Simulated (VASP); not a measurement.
Here is a VASP 6.6.1 calculation.

The input POSCAR:

```
SrTe
1.0
    0.0733136460      3.4260718481      3.4260718481
    3.4260718481      0.0733136460      3.4260718481
    3.4260718481      3.4260718481      0.0733136460
Sr Te
1 1
Direct
    0.0000000000      0.0000000000      0.0000000000
    0.5000000000      0.5000000000      0.5000000000
```

The input INCAR.step1:

```
SYSTEM = SrTe
ALGO = Normal
EDIFF = 1E-4
ENCUT = 520
GGA = PE
ISMEAR = 0
LASPH = .True.
LCHARG = .False.
LREAL = .False.
LWAVE = .True.
NBANDS = 15
NELM = 100
PREC = Accurate
SIGMA = 0.01
```

Contents of INCAR.step2:

```
SYSTEM = SrTe
ALGO = Normal
EDIFF = 1E-6
ENCUT = 520
ISIF = 2
ISMEAR = 0
ISTART = 1
LASPH = .True.
LCHARG = .False.
LMIXTAU = .True.
LREAL = .False.
LWAVE = .False.
METAGGA = R2SCAN
NBANDS = 15
NELM = 100
PREC = Accurate
SIGMA = 0.01
```

KPOINTS

```
k-points
0
Gamma
  6 6 6
  0 0 0
```

Potentials or basis: VASP PAW PBE potentials, release 64 (Sr_sv, Te).

The run is started by

```console
$ cat potpaw_PBE.64/Sr_sv/POTCAR potpaw_PBE.64/Te/POTCAR > POTCAR
$ cp INCAR.step1 INCAR
$ mpirun -np 1 vasp_std > vasp.out
$ cp INCAR.step2 INCAR
$ mpirun -np 1 vasp_std > vasp.out
```

Question: Estimate the pressure.

Answer: -1.0 GPa.

Question: Predict the band gap on the k mesh.

Answer: 2.16 eV, indirect (least direct gap 2.87 eV).

Stress tensor (GPa, compression positive):
```
-0.98 -0.37 -0.37
-0.37 -0.98 -0.37
-0.37 -0.37 -0.98
```

Caveat: the PAW data sets were made with another functional, which shifts forces and pressure a little; spin-orbit coupling is left out, which moves the levels of the heavy elements. A k mesh can miss the band edges.

Run time: the r2SCAN single point behind this (2 atoms in its input) took 2.5 min (wall time) on one MPI rank of AMD EPYC 7R13 (Zen 3). The host was shared with other jobs.
